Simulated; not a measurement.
**Structure search for AlIn3Sb2**

Theory: DFT PBE, scalar-relativistic, plane waves, PAW. Settings: cutoff 420 eV, Γ-centred meshes spaced at most about 0.3 Å⁻¹, and about 0.25 Å⁻¹ or finer for metals (2π included), Gaussian smearing. No spin polarisation.

The zero of energy is the elements' standard structures at the same level; no fitted shifts are applied.

Temperature and zero-point effects are left out. Larger cells and other orderings weren't all tried, so the list isn't exhaustive. For metals, differences of a few meV/atom aren't resolved. Spin–orbit coupling, which can matter for Sb, is left out.

Invented guesses were relaxed alike, and ends that match in structure were merged. ΔE counts from the first row. Coordination counts Sb atoms around Al and In (those within 1.25 times the shortest such distance or 1.15 times the sum of covalent radii; the shortest distance is added where it is long for a bond; a slash parts the counts of unlike sites). The ends were matched against large subsets of the Crystallography Open Database and the Materials Project, so a missing match doesn't prove that a structure is unreported.

```
#           reached from  type and space group  atoms  Å³/atom                                   coordination  ΔE (meV/atom)  gap on mesh (eV)  in databases
1  Ce2CoSi3 type (P-6m2)       P-6m2 (No. 187)      6     26.8  Al 6 from 3.4 Å, In 6 from 3.4 Å/6 from 3.5 Å              0              0.00      no match
2            random cell      P4/mmm (No. 123)      6     33.2                        Al 4, In 2/8 from 4.2 Å            182              0.00      no match
3            random cell      P6/mmm (No. 191)      6     29.6               Al 6 from 3.4 Å, In 4 from 3.4 Å            185              0.00      no match
4  ErB2Rh3 type (P6/mmm)      P6/mmm (No. 191)      6     29.9                          Al 6 from 3.6 Å, In 4            191              0.00      no match
5    Ag3AuS2 type (R-3m)        R-3m (No. 166)      6     45.1                                     Al 2, In 2            412              0.00      no match
```

The lowest: Space group P-6m2 (No. 187), hexagonal, a = 5.358 Å, c = 6.458 Å. Around Al lie 5 In at 3.09–3.23 Å and 6 Sb at 3.44 Å; around In on its first site lie 3 In at 3.09 Å, 2 Al at 3.23 Å and 6 Sb at 3.54 Å; In on its second site has 3 Al at 3.09 Å, 2 In at 3.23 Å and 6 Sb at 3.44 Å; In on its third site has 5 In at 3.09–3.23 Å and 6 Sb at 3.54 Å; Sb is surrounded by 1 Sb at 3.02 Å, 9 In at 3.44–3.54 Å, 3 Al at 3.44 Å and 1 Sb at 3.44 Å. Its energy over the elements is +0.17 eV/atom. A positive value: parting into the elements would lower its energy. An observed structure of this formula, if there is one, may be missing.

```yaml
crystal:
  lattice:
    - [5.35771, 0.00000, 0.00000]
    - [-2.67885, 4.63991, 0.00000]
    - [0.00000, 0.00000, 6.45846]
  atoms:
    - { symbol: Al, position: [0.00000, 0.00000, 0.00000] }
    - { symbol: In, position: [0.00000, 0.00000, 0.50000] }
    - { symbol: In, position: [0.33333, 0.66667, 0.00000] }
    - { symbol: In, position: [0.33333, 0.66667, 0.50000] }
    - { symbol: Sb, position: [0.66667, 0.33333, 0.23342] }
    - { symbol: Sb, position: [0.66667, 0.33333, 0.76658] }
```

The second: Space group P4/mmm (No. 123), tetragonal, a = 5.732 Å, c = 6.055 Å. Al is surrounded by 4 Sb at 2.87 Å and 2 In at 3.03 Å; In on a site of symmetry mmm is surrounded by 2 In at 2.87 Å and 2 Sb at 3.03 Å; In on a site of symmetry 4/mmm has 4 In at 2.87 Å and 2 Al at 3.03 Å; Sb has 2 Al at 2.87 Å and 2 In at 3.03 Å. Counting Sb atoms around Al and In, the first has Al 6 from 3.4 Å, In 6 from 3.4 Å/6 from 3.5 Å and the second has Al 4, In 2/8 from 4.2 Å. The first holds Sb–Sb pairs (shortest 3.02 Å); in the second the shortest Sb–Sb distance is 4.05 Å. Cells relaxed within their symmetry can be saddle points.

Space group P4/mmm (No. 123). a = 5.732 Å, b = 5.732 Å, c = 6.055 Å, α = 90.00°, β = 90.00°, γ = 90.00°
```tsv
atom	site	symmetry	x	y	z
Al	1c	4/mmm	0.5000	0.5000	0.0000
In	2e	mmm.	0.5000	0.0000	0.5000
In	1d	4/mmm	0.5000	0.5000	0.5000
Sb	2f	mmm.	0.5000	0.0000	0.0000
```

Some structure types and database cells were kept out of the candidates from the start, so a known form may be missing.
